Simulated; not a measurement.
Understanding RbCmO2 (NaFeO2-type structure) from first principles

The computed numbers are results of PBE+U (U_eff = 4 eV on Cm 5f), scalar-relativistic (collinear spin) in a plane-wave PAW code at 420 eV, Γ-centred 8×8×4 mesh, 0.05 eV Gaussian smearing; PAW files: the program's generated set soft_2.

The structure was built from a prototype; whether the compound forms in it isn't claimed.

The relaxed structure (symmetry read at 0.01 Å). Symmetry: R-3m, No. 166, trigonal system. The conventional cell has a = 3.646 Å, b = 3.646 Å, c = 19.845 Å, α = 90.00°, β = 90.00°, γ = 120.00°. Rb (site symmetry -3m) is surrounded by 6 O at 2.98 Å. Around Cm (site symmetry -3m) lie 6 O at 2.42 Å. O (site symmetry 3m) has 3 Cm at 2.42 Å as nearest neighbours. (Neighbours are counted to 15 % beyond the shortest distance.)

Results at this level of theory:

* Volume: 19.04 Å³/atom
* Band gap: 2.68 eV
* Smallest direct gap: 2.68 eV (over both spins)
* Magnetic state: antiferromagnetic
* Site spin moments: Cm 6.46, -6.46 μB
* Spin moment of the cell: 0.00 μB
* Bader charges: Rb 0.78; Cm 1.97; O -1.38 e
* f electrons (orthogonalised atomic orbitals): Cm 7.12

Question: Should it be a metal or an insulator?

Answer: Formal charges Rb⁺, Cm³⁺, O²⁻ leave Cm³⁺ with an open 5f⁷ shell. A part-filled shell gives a gap only if something splits it: here on each such atom exchange fills one spin channel and leaves the other empty, so the half-filled shell acts almost as a closed one, and the gap is 2.68 eV.

Question: What kind of gap is it?

Answer: It is direct, 2.68 eV. Within 0.6 eV of the edges the projected states are 78 % O 2p at the top of the valence band and 37 % Cm 6d at the bottom of the conduction band. The conduction edge mixes several shells, so no single label fits the gap.

Question: What moment should the f shell carry?

Answer: Hund's first rule gives Cm³⁺ with 7 f electrons 7 unpaired spins, a spin moment of 7 μB; the run has 6.46 μB on Cm (atomic spheres) and 7.12 f electrons on orthogonalised orbitals. The moment is close to the ion's, so in this run the shell is localised and nearly fully polarised.

Question: What fixes the bond lengths?

Answer: Shannon's ionic radii give a check on the bond lengths: Rb⁺ with 6 neighbours 1.52 Å + O²⁻ 1.40 Å = 2.92 Å against a computed mean of 2.98 Å; Cm³⁺ with 6 neighbours 0.97 Å + O²⁻ 1.40 Å = 2.37 Å against a computed mean of 2.42 Å. Sums and bonds agree within 3 %, so ion sizes set the bond lengths.

Bader charges against formal ones: Rb +0.78 (+1), Cm +1.97 (+3), O −1.38 (−2). The cations give up 69 % of the formal charge; Bader charges stay under formal ones because the anions' density reaches into the cations' basins.

Spin–orbit coupling, which matters for such heavy elements, is left out. The run wasn't fully tested for a lower electronic state. Site moments are of spin, integrated over atomic spheres.

Cost: the run behind this (8 atoms in its input, 3 SCF iterations) needed 4 min (wall time) on 2 threads of Arm Neoverse V2, with a peak memory of 2.6 GiB. The command was `dft run input.yaml --threads 2 --pin off --max-ram 3072MiB --backend cpu --events-out ev --progress --plain --runs-dir out`. The host was shared, so the time is rough. The program was a development build.
